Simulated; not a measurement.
Level of theory: DFT PBE, scalar-relativistic, plane waves, PAW. All cells share a 420 eV cutoff and Γ-centred k meshes spaced at most about 0.3 Å⁻¹ (2π included). No spin polarisation.

All energies are static (0 K, no zero-point motion).

Two forms of SnGeTe2 were relaxed alike.

A. Space group Pmn2_1 (No. 31), orthorhombic, a = 4.356 Å, b = 12.210 Å, c = 4.717 Å. Sn is surrounded by 3 Te at 2.99–3.02 Å, 2 Te at 3.42 Å and 1 Te at 3.73 Å; Ge has 3 Te at 2.78–2.84 Å; Te on its first site is surrounded by 3 Ge at 2.78–2.84 Å; Te on its second site is surrounded by 3 Sn at 2.99–3.02 Å and 2 Sn at 3.42 Å.

B. Space group R3m (No. 160), trigonal, a = 4.370 Å, c = 22.156 Å. Sn has 3 Te at 3.05 Å and 3 Te at 3.37 Å; around Ge lie 3 Te at 2.91 Å and 3 Te at 3.21 Å; Te on its first site is surrounded by 3 Ge at 2.91 Å and 3 Sn at 3.37 Å; Te on its second site is surrounded by 3 Sn at 3.05 Å and 3 Ge at 3.21 Å.

Question: Which would you expect to be lower, and how large is the difference?

Answer: B is lower, by 34 meV/atom. A has space group Pmn2_1 (No. 31), 31.4 Å³/atom and a gap of 0.23 eV on its mesh; B has Sn and Ge ordered on rock salt sites, space group R3m (No. 160), 30.5 Å³/atom and a gap of 0.44 eV. Counting Te atoms around Ge and Sn (those within 1.25 times the shortest such distance or 1.15 times the sum of covalent radii; a plus sign parts nearer from farther groups), A has Sn 3+2+1, Ge 3 and B has Sn 3+3, Ge 3+3. Both come from invented guesses.

Weakly bound directions are ill-defined at this level, which has no dispersion term (Pmn2_1), and this can change margins and order among such cells. Spin–orbit coupling, which can matter for Te, is left out. Kohn–Sham gaps at this level usually fall short of measured ones. The missing spin–orbit coupling can work the other way here. Cells relaxed within their symmetry can be saddle points.
